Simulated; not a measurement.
Trial structures of Nb5N: starts and ends

These are results of DFT PBE, scalar-relativistic, plane waves, PAW, not measurements. All cells share a 420 eV cutoff and Γ-centred k meshes spaced about 0.3 Å⁻¹ or finer (0.25 for metals, 2π included). No spin polarisation in the final relaxations.

Each guess was relaxed in cell and atoms at zero pressure, within the symmetry of its start. Temperature and zero-point effects are left out. Coordination counts Nb atoms around N (those within 1.25 times the shortest such distance or 1.15 times the sum of covalent radii, 1.27 where that leaves under three; a plus sign parts nearer from farther groups).

| guess | made from | start group | V start (Å³/atom) | end group | V end (Å³/atom) | coordination at the end | gap on mesh (eV) | E over the lowest end (meV/atom) |
| --- | --- | --- | --- | --- | --- | --- | --- | --- |
| 1 | a cell proposed by chemical analogy | P4/nmm | 15.0 | P4/nmm | 15.7 | N 6 | 0 | 46 |
| 2 | a cell proposed by chemical analogy | I4/mmm | 15.0 | I4/mmm | 16.0 | N 2+4 | 0 | 0 |
| 3 | a cell proposed by chemical analogy | P-3m1 | 15.1 | P-3m1 | 16.2 | N 6 | 0 | 131 |
| 4 | a cell proposed by chemical analogy | I4/m | 15.1 | ? | ? | ? | ? | ? |

Guess 4 as it starts:

Space group I4/m (No. 87). a = 6.600 Å, b = 6.600 Å, c = 4.150 Å, α = 90.00°, β = 90.00°, γ = 90.00°
```
atom  site  symmetry       x       y       z
  Nb    2a     4/m.. 0.0000  0.0000  0.0000
  Nb    8h       m.. 0.1000  0.3000  0.5000
   N    2b     4/m.. 0.0000  0.0000  0.5000
```

Q: Fill in the missing row: what does this guess relax into, and where does it rank?

A: It ends in space group I4/m (No. 87), with a = 6.540 Å, c = 4.555 Å, 16.2 Å³/atom and no gap. It lies 87 meV/atom over the lowest end, above guess 1 and below guess 3. Counting Nb atoms around N, this end has N 6 and the lowest (guess 2) has N 2+4.

```cif
data_structure
_symmetry_space_group_name_H-M 'I4/m'
_symmetry_Int_Tables_number 87
_cell_length_a 6.5402
_cell_length_b 6.5402
_cell_length_c 4.5555
_cell_angle_alpha 90.000
_cell_angle_beta 90.000
_cell_angle_gamma 90.000
_cell_volume 194.86
loop_
_atom_site_label
_atom_site_type_symbol
_atom_site_symmetry_multiplicity
_atom_site_Wyckoff_symbol
_atom_site_fract_x
_atom_site_fract_y
_atom_site_fract_z
_atom_site_occupancy
Nb1 Nb 2 a 0.00000 0.00000 0.00000 1
Nb2 Nb 8 h 0.11149 0.30449 0.50000 1
N1 N 2 b 0.00000 0.00000 0.50000 1
```

Energies over the elements count from the elements' standard structures at the same level (N₂ as a molecule), with no fitted energy shifts.

Q: Is the lowest end bound against the elements?

A: Yes: its formation energy is −0.38 eV/atom. It lies below the elements, which doesn't yet make it stable against other compounds or structures.

With atoms moved at random, I4/mmm came back. Without a clear test, and held by symmetry: P4/nmm, I4/m and P-3m1. A lower structure may well exist outside this small set. Some candidate types were left out of the draw beforehand, so a known form may be missing.

The ranking probably reflects the metal framework more than the number of Nb atoms around N: the three higher ends all have six-coordinate N, yet they spread from 46 to 131 meV/atom. Density doesn't set the order either, since the most compact end, P4/nmm, isn't the lowest. The 2+4 environment in I4/mmm is what an octahedral void in a body-centred cubic metal would give, which suggests that this end keeps a strained form of elemental Nb's own packing, favoured by its partly filled d band. Guess 4 instead starts as a nearly face-centred cubic Nb lattice with one-fifth of its octahedral voids filled, a nitrogen-poor relative of rock-salt NbN. With so little N, Nb 4d–N 2p bonding probably can't repay the cost of that packing. The negative formation energy fits strong Nb–N bonding, but the decisive test for so metal-rich a composition would be against Nb2N plus N-containing bcc Nb.

Timing: 8 of the runs behind this (PBE cell relaxation; inputs of 6 to 12 atoms) took 18 s to 4.6 min of wall time each (median 81 s), on one thread of Arm Neoverse V1. Launch command: `dft run input.yaml --threads 1 --pin off --max-ram 2560MiB --backend cpu --events-out ev --progress --plain --runs-dir out`. The hosts were shared with other jobs. The program was a development build.
